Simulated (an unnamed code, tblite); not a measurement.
# RbAgBr$_{2}$ with GFN1-xTB from a Python script

These are simulated results from tblite 0.8.0, not measurements. The cell was built from a prototype and was relaxed with r2SCAN in plane waves (unnamed code). It may be hypothetical. All runs are without spin polarisation.

Space group R-3m (No. 166), trigonal; a = 4.441 Å, c = 21.960 Å in the conventional setting, 31.26 Å³ an atom. Rb has 6 Br at 3.37 Å; Ag has 6 Br at 2.95 Å; Br has 3 Ag at 2.95 Å and 3 Rb at 3.37 Å.

tblite solves periodic systems at the zone centre alone, so the script builds a cluster of 3×3×1 conventional cells (108 atoms), which folds in a coarse mesh of k points.

The script, run.py:

```python
import json
from ase import Atoms
from ase.build import make_supercell
from ase.units import Bohr, GPa, Hartree
from tblite.interface import Calculator

atoms = Atoms(['Rb', 'Ag', 'Br', 'Br'],
              cell=[[2.220681, 1.282111, 7.31998], [-2.220681, 1.282111, 7.31998], [0.0, -2.564221, 7.31998]],
              scaled_positions=[[1.0, -0.0, 0.0], [0.5, 0.5, 0.5], [0.23351, 0.23351, 0.23351], [0.76649, 0.76649, 0.76649]],
              pbc=True)
cluster = make_supercell(atoms, [[3, -3, 0], [0, 3, -3], [1, 1, 1]])
calc = Calculator('GFN1-xTB', cluster.numbers, cluster.positions / Bohr, lattice=cluster.cell[:] / Bohr, periodic=cluster.pbc)
calc.set('temperature', 0.02 / Hartree)
calc.set('max-iter', 150)
res = calc.singlepoint()
levels = res.get('orbital-energies') * Hartree
nv = round(res.get('orbital-occupations').sum() / 2)
cells = len(cluster) // len(atoms)
out = {'energy_per_cell': res.get('energy') * Hartree / cells, 'homo': levels[nv - 1], 'lumo': levels[nv],
       'stress': (-res.get('virial') * Hartree / cluster.get_volume() / GPa).tolist(), 'charges': res.get('charges')[:len(atoms)].tolist(), 'electrons': 2 * nv / cells}
json.dump(out, open('results.json', 'w'))
for key, value in out.items():
    print(key, value)
```

Command: `python run.py`.

Output:

```
------------------------------------------------------------
  cycle        total energy    energy error   density error
------------------------------------------------------------
      1     -313.6395902931  -3.1308983E+02   7.9407371E-01
      2     -121.5850206679   1.9205457E+02   5.6840276E-01
      3      3414.813259815   3.5363983E+03   1.9663786E+00
      4     -170.5583566285  -3.5853716E+03   5.0773534E-01
      5     -171.7999047797  -1.2415482E+00   4.8554393E-01
      6     -243.6015151819  -7.1801610E+01   2.8668869E-01
      7     -297.7403316859  -5.4138817E+01   1.8153057E-01
      8     -309.6376618112  -1.1897330E+01   1.4338115E-01
      9     -318.0707546609  -8.4330928E+00   1.0742746E-01
     10     -320.7277565617  -2.6570019E+00   8.9095861E-02
     11     -327.9345066086  -7.2067500E+00   1.6312966E-02
     12     -327.5695259526   3.6498066E-01   2.4070772E-02
     13     -327.9553466946  -3.8582074E-01   1.0287949E-02
     14     -327.9615347737  -6.1880791E-03   9.6333129E-03
     15     -327.9624709198  -9.3614610E-04   8.5773975E-03
     16     -327.9686716246  -6.2007048E-03   7.0510962E-03
     17     -327.9670914361   1.5801885E-03   7.7436714E-03
     18     -327.9690479662  -1.9565301E-03   5.4375220E-03
     19     -327.9741976844  -5.1497182E-03   1.8259022E-03
     20     -327.9737613058   4.3637857E-04   9.6882898E-04
     21     -327.9744461606  -6.8485479E-04   6.7853297E-04
     22     -327.9744893444  -4.3183824E-05   2.3297987E-04
     23     -327.9745083872  -1.9042766E-05   8.1584397E-05
     24     -327.9745083690   1.8153912E-08   4.9991339E-05
     25     -327.9745083301   3.8935411E-08   3.4035844E-05
     26     -327.9745085655  -2.3542117E-07   1.2576532E-05
------------------------------------------------------------

energy_per_cell -330.5422577306616
homo 15.981690638031003
lumo 17.644672711668274
stress [[-2.0865788988494356, -0.006485006404548731, -0.000257198208694157], [-0.006485006404548698, -2.0940755827460134, -0.00024120296754212954], [-0.0002571982086941759, -0.0002412029675420916, -1.9180966995139144]]
charges [0.5857778904760461, 0.040796175562438086, -0.3125214393706983, -0.31198397526120575]
electrons 26.0
```

The cycle table is in hartree for the whole cluster, and the lines after it are in eV (the energy for one cell). The printed stress is in GPa and positive in compression, and the pressure is its mean diagonal.

GFN1-xTB gives a gap of 1.66 eV. On the same cell, plane-wave PBE (unnamed code, 6×6×6 k points and the special points) gives a gap of 2.19 eV and r2SCAN a gap of 2.75 eV; on shared hosts these took about 7.9 and 19 core-seconds on the 4-atom cell. Semilocal gaps usually lie below measured ones. xTB was fitted to molecules, so gaps, charges and pressures of solids can be far off, and the gap also depends on the size of the cluster.

The same script was run on cells scaled at fixed shape and fractional coordinates:

```
volume (Å³/atom)  energy (meV/atom)  pressure (GPa, positive in compression)  gap (eV)
           27.51                4.6                                     2.86      1.82
           29.39              -13.2                                    -0.08      1.74
           31.26                0.0                                    -2.03      1.66
           33.14               32.0                                    -3.35      1.58
           35.01               76.7                                    -4.22      1.50
```

A Birch-Murnaghan fit puts the minimum at 29.39 Å³/atom, 6.0 % below the given cell, with a bulk modulus of 40.1 GPa at fixed shape.

xTB was fitted mostly to molecules, and a small cluster samples few k points, so gaps, pressures and kinks along a curve can be far from a solid's.

The runs are scalar-relativistic, without spin-orbit coupling.
